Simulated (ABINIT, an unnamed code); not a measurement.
Given: the input of a run of ABINIT 10.8.3 (patched build) on GaF. 

File run.abi:

```
# Pseudopotentials
pp_dirpath "./"
pseudos "Ga.GGA_PBE-JTH.xml, F.GGA_PBE-JTH.xml"

# Structure
structure "poscar:POSCAR"
natom 2

# Plane-wave basis
ecut 23.0
pawecutdg 45.0
pawxcdev 0

# k points
kptopt 1
ngkpt 9 9 7
nshiftk 1
shiftk 0.0 0.0 0.0

# Exchange and correlation
ixc 11

# Bands and occupations
nband 14
occopt 3
tsmear 0.00183747

# SCF cycle
nstep 100
tolvrs 1.0e-9

# Output
iomode 3
prtwf 0
prtden 0
prteig 0
prtebands 0
enunit 1
```

Contents of POSCAR:

```
GaF
1.0
    2.8876551000      0.0000000000      0.0000000000
    0.0000000000      2.8876551000      0.0000000000
    0.0000000000      0.0000000000      3.9161309000
Ga F
1 1
Direct
    0.0000000000      0.0000000000      0.0000000000  Ga
    0.5000000000      0.5000000000      0.5000000000  F
```

Potentials or basis: JTH PAW PBE v2.0.

The run is started by

```sh
$ abinit run.abi > log 2>&1
```

Task: Set up the same calculation for the unnamed code. Potentials or basis there: unnamed-code PAW (earlier soft set), cutoff 420 eV.

Result: As run (cutoffs and basis follow the program's own potentials, and thresholds, step limits or extra output files can differ):

input.yaml

```yaml
crystal:
  lattice:
    - [2.8876551, 0.0, 0.0]
    - [0.0, 2.8876551, 0.0]
    - [0.0, 0.0, 3.9161309]
  atoms:
    - { symbol: Ga, position: [0.0, 0.0, 0.0] }
    - { symbol: F, position: [0.5, 0.5, 0.5] }
hamiltonian:
  xc: pbe
  pseudopotentials: { kind: paw, paw: { folder: soft_1 } }
kpoints:
  mp_grid: { grid: [9, 9, 7] }
scf:
  occupations: { method: fermi_dirac, width: 0.05 }
output:
  forces: true
  stress: true
  eigenvalues: true
  write_density: true
  write_potential: true
  elf: true
  volumetric_format: npy
```

Potentials or basis: unnamed-code PAW soft_1.

Run with:

```bash
$ dft run input.yaml --threads 1 --pin off --max-ram 3584MiB --backend cpu --events-out ev --progress --plain --runs-dir out
```

Both were run:

|  | ABINIT | unnamed code |
| --- | --- | --- |
| Pressure | -4.0 GPa | -3.7 GPa |

The unnamed code's pressure holds a Pulay term of +0.24 GPa for its cutoff of 420 eV, which the other run lacks.

Where the unnamed code's input types no cutoff or centring, it takes its own default and a Γ-centred mesh.

Pressure is positive in compression.

Wall time with 2 atoms in the input: PBE single point in the unnamed code, 2 s on one thread of Intel Xeon at 2.3 GHz. Time covers all that its run computed. The hosts were shared with other jobs. The unnamed code was a development build.
